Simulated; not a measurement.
## Stability checks on a candidate for AlIn₂Sb₃

The cell was found from a structure generator's guess, not taken from experiment.

Method: DFT PBE, scalar-relativistic, plane waves, PAW. Plane waves to 420 eV, a 12×12×4 mesh through Γ for the 6-atom cell and 0.10 eV Gaussian smearing; no spin polarisation.

Space group P3m1 (No. 156). a = 4.592 Å, b = 4.592 Å, c = 11.265 Å, α = 90.00°, β = 90.00°, γ = 120.00°
| atom | site | symmetry | x | y | z |
| --- | --- | --- | --- | --- | --- |
| Al | 1b | 3m. | 0.3333 | 0.6667 | 0.6670 |
| In | 1a | 3m. | 0.0000 | 0.0000 | 0.9941 |
| In | 1c | 3m. | 0.6667 | 0.3333 | 0.3379 |
| Sb | 1a | 3m. | 0.0000 | 0.0000 | 0.7388 |
| Sb | 1b | 3m. | 0.3333 | 0.6667 | 0.4280 |
| Sb | 1c | 3m. | 0.6667 | 0.3333 | 0.0841 |

Formation energies are uncorrected and refer to the elements' standard structures at the same level.

**Question.** These tests were run: energy against the elements; random kick, then relaxation without symmetry; phonons on a 2×2×1 q mesh. What do they show?

**Answer.**

| test | result |
| --- | --- |
| energy against the elements | −0.13 eV/atom |
| random kick, then relaxation without symmetry | returns |
| phonons on a 2×2×1 q mesh | no imaginary mode on the mesh |

It fails none of these tests. Whether a mixture of other phases lies lower isn't tested here.

Spin–orbit coupling, which can matter for Sb, is left out. The kick test ran on a coarse mesh. The run for the phonons used a 12×12×4 k mesh and Fermi–Dirac smearing of 0.15 eV.

Wall times, where recorded: PBE single point (6 atoms), 4.2 s; PBE cell relaxation (6 atoms), 52 s; PBE phonon run, 28 min. They ran on 4 threads of AMD EPYC 7R43 (Zen 3). Launch command: `dft run input.yaml --threads 4 --pin off --max-ram 8192MiB --backend cpu --events-out ev --progress --plain --runs-dir out`. This isn't a like-for-like benchmark. The hosts were shared, and the program was a development build.
